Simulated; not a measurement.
Input

```yaml
crystal:
  lattice:
    - [2.9095586504, 0.0, 0.0]
    - [-1.4547793252, 2.519751705, 0.0]
    - [0.0, 0.0, 5.3203980149]
  atoms:
    - { symbol: Nb, position: [0.3333333333, 0.6666666667, 0.25] }
    - { symbol: Nb, position: [0.6666666667, 0.3333333333, 0.75] }
hamiltonian:
  xc: pbesol
  pseudopotentials:
    kind: paw
    paw:
      Nb: "pseudopotentials/Nb.paw"
basis:
  ecutwfc: 420
  fft_grid_basis: typed
kpoints:
  mp_grid: { grid: [14, 14, 7], shift: [0, 0, 0] }
magnetization:
  spin_polarized: false
scf:
  occupations: { method: fermi_dirac, width: 0.1 }
  lower_state_search: "off"
output:
  stress: true
```

Output

```
Warning: the record states the generating functional pbe (its physics header spells it `PBE`), which answers neither for hamiltonian.xc's functional nor for the pbesol family's — results may be inconsistent (PPs are generated against a specific XC)
Engine: dft, x86_64-unknown-linux-gnu
Pseudopotentials: kind: paw
Pseudopotential: Nb, paw, valence charge 13, recommended cutoff 420 eV (normal) 
Functional definition: PBEsol
  exchange = pbesol_x
  correlation = pbesol_c
Crystal: 2 atoms, lattice volume = 39.006 Å³
Basis set: ecut = 420 eV, 749 PW (Γ)
Bands: 17, of which v1, the nominal top of the filled ones, is band 13 counted from 1 (12 counted from 0)
Symmetry: 24 space group operations
Space group: P63/mmc (ITA 194), of the structure as read, at distance tolerance 3.4e-5 Å
k-points: 96 of 1372
Non-local potential: Nb, projectors of the file, l = 0: 3, l = 1: 2, l = 2: 2, l = 3: 1
PAW form: soft (Blöchl's): semilocal exchange-correlation on the pseudo side does not see the compensation charge
PAW frozen core: Nb, regenerated for the run's functional, and the local potential with it (the file was generated under x = pbe(κ = 0.804, μ = 0.2195149727645171), c = pbe(β = 0.06672455060314922))
PAW one-centre angular grid: Nb, 590 points (default); XC on 64 Gauss nodes
Initial density: superposition of atomic densities (neutral atoms: chi_scale 0, normalization atom), corrected by the library's trained network
Initial wavefunctions: pseudopotential atomic-orbital guess
Functional: x = pbesol(κ = 0.804, μ = 0.12345679012345678), c = pbesol(β = 0.046)
SCF iter   1: F=—  HF=-8990.216923 eV  |F-HF|=—  |Δ(HF+E_count)|=         —  Δρ=3.90e-3  dr2=3.87e-3  ethr=1.77e-3  ⟨swp⟩=5.0  Hψ=7150  notcnv=0
SCF iter   2: F=—  HF=-8990.216699 eV  |F-HF|=—  |Δ(HF+E_count)|=   2.24e-4  Δρ=2.38e-3  dr2=1.60e-3  ethr=1.49e-5  ⟨swp⟩=1.6  Hψ=2678  notcnv=0
SCF iter   3: F=—  HF=-8990.216375 eV  |F-HF|=—  |Δ(HF+E_count)|=   3.24e-4  Δρ=3.08e-4  dr2=2.58e-5  ethr=6.15e-6  ⟨swp⟩=1.8  Hψ=1859  notcnv=0
SCF iter   4: F=—  HF=-8990.216371 eV  |F-HF|=—  |Δ(HF+E_count)|=   3.87e-6  Δρ=1.20e-4  dr2=2.64e-6  ethr=9.94e-8  ⟨swp⟩=1.7  Hψ=2247  notcnv=0
iter 5 did not close the SCF: its close was put off for the readings that it lacked (scf_convergence_deferred on its scf_iter line)
SCF iter   5: F=-8990.216371 eV  HF=-8990.216371 eV  |F-HF|=2.46e-8  |Δ(HF+E_count)|=   2.93e-7  Δρ=1.43e-5  dr2=4.75e-8  ethr=1.01e-8  ⟨swp⟩=2.2  Hψ=2078  notcnv=0
SCF iter   6: F=-8990.216371 eV  HF=-8990.216371 eV  |F-HF|=6.62e-10  |Δ(HF+E_count)|=   1.39e-8  Δρ=1.93e-6  dr2=1.65e-9  ethr=1.83e-10  ⟨swp⟩=1.8  Hψ=5350  notcnv=0
SCF 1 converged in 6 iterations: F = -8990.216371 eV  dr2 = 1.65e-9
SCF converged after 6 iterations
Free energy (F): -8990.216371 eV
Harris-Foulkes:  -8990.216371 eV  (|F-HF|=6.62e-10)
Internal energy: -8990.118656 eV  (E = F + TS)
E sigma→0 (E₀):  -8990.167514 eV
Entropy (-TS):   -0.097715 eV (-48.857 meV/atom)
Fermi energy:    16.400830 eV
--- Per-component energies (eV) ---
  E_band       = -178.313432
  E_kinetic    = 785.058717
  E_local      = -1494.333519  (includes V_loc(G=0)·N_el)
  E_nonlocal   = 243.098262
  E_hartree    = 463.727597
  E_xc         = -346.837848
  E_vxc        = -422.185247  (∫ρ·V_xc dr)
  E_paw        = -6035.284159  (= ΣΔE_a)
  E_vpaw       = -217.406644  (= ΣTr[D̂ρ^β])
  E_aug_tail   = 0.000012  (compensation charges beyond the density's cutoff)
  E_ewald      = -2605.925136
  E_core_change = 0.377418  (= ΣΔE_core)
  E_smearing   = -0.097715  (= −TS)
  E_closure    = 0.000000  (closes the sum)
  Σ components = -8990.216371   (vs F -8990.216371, Δ=0.00e0)
--- Stress (GPa, compression-positive) ---
      -12.083944      -0.000000       0.000000
        0.000000     -12.083944       0.000000
        0.000000       0.000000     -10.617132
  P = ⅓ Tr σ = -11.5950 GPa (-115.950 kbar)
```

Run time: the PBEsol equation of state behind this (2 atoms in its input) took 1.2 s of wall time on 2 threads of Intel Xeon Platinum 8375C (Ice Lake). The host was shared, and the program was a development build.
